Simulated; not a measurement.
Theory: DFT PBE, scalar-relativistic, plane waves, PAW. All cells share a 420 eV cutoff and Γ-centred k meshes spaced about 0.3 Å⁻¹ or finer (0.25 for metals, 2π included). No spin polarisation in the final relaxations.

These are static total energies at zero pressure. All come from trial cells, and lower structures may exist.

Problem. Order these relaxed structures of Si5N by energy, lowest first, with the energy over the lowest of them.
A.

Space group Cm (No. 8). a = 11.532 Å, b = 2.747 Å, c = 5.913 Å, α = 90.00°, β = 107.80°, γ = 90.00°
```tsv
atom	site	symmetry	x	y	z
Si	2a	m	0.5132	0.5000	0.9537
Si	2a	m	0.6733	0.0000	0.5774
Si	2a	m	0.9887	0.0000	0.3393
Si	2a	m	0.8425	0.5000	0.4926
Si	2a	m	0.7126	0.0000	0.0113
N	2a	m	0.9364	0.5000	0.7923
```

B.

Space group Cm (No. 8). a = 7.247 Å, b = 6.195 Å, c = 4.477 Å, α = 90.00°, β = 94.14°, γ = 90.00°
| atom | site | symmetry | x | y | z |
| --- | --- | --- | --- | --- | --- |
| Si | 4b | 1 | 0.7116 | 0.2588 | 0.0700 |
| Si | 4b | 1 | 0.4728 | 0.3109 | 0.3948 |
| Si | 2a | m | 0.5086 | 0.0000 | 0.7500 |
| N | 2a | m | 0.2836 | 0.0000 | 0.8965 |

C.

Space group P3m1 (No. 156). a = 3.710 Å, b = 3.710 Å, c = 8.611 Å, α = 90.00°, β = 90.00°, γ = 120.00°
```json
{"atom": "Si", "site": "1b", "symmetry": "3m.", "x": "0.3333", "y": "0.6667", "z": "0.3106"}
{"atom": "Si", "site": "1b", "symmetry": "3m.", "x": "0.3333", "y": "0.6667", "z": "0.5848"}
{"atom": "Si", "site": "1c", "symmetry": "3m.", "x": "0.6667", "y": "0.3333", "z": "0.6847"}
{"atom": "Si", "site": "1c", "symmetry": "3m.", "x": "0.6667", "y": "0.3333", "z": "0.9593"}
{"atom": "Si", "site": "1a", "symmetry": "3m.", "x": "0.0000", "y": "0.0000", "z": "0.2109"}
{"atom": "N", "site": "1a", "symmetry": "3m.", "x": "0.0000", "y": "0.0000", "z": "0.9997"}
```

Solution. B (0 meV/atom), C (72 meV/atom), A (98 meV/atom). Forms: B Cm; C P3m1; A Cm. Counting Si atoms around N (those within 1.25 times the shortest such distance or 1.15 times the sum of covalent radii; a plus sign parts nearer from farther groups): B has N 3; C has N 1+3; A has N 3. B holds Si–Si bonds in all directions (shortest 2.34 Å); C holds Si–Si nets (shortest 2.31 Å); A holds Si–Si bonds in all directions (shortest 2.38 Å). Even the lowest lies +0.12 eV/atom against the elements.

Cells relaxed within their symmetry can be saddle points; a later kick test found a lower structure for Si5N P3m1 and Si5N Cm. Some candidate types were left out of the draw beforehand, so a known form may be missing.

Run times: 6 of the runs behind this (inputs of 6 atoms; 2 unconverged or failed) lasted 7.1 s to 4.6 min of wall time each (median 42 s), on one thread of AMD EPYC 9R45 (Zen 5). Launch command: `dft run input.yaml --threads 1 --pin off --max-ram 2560MiB --backend cpu --events-out ev --progress --plain --runs-dir out`. The hosts were shared with other jobs. The program was a development build.
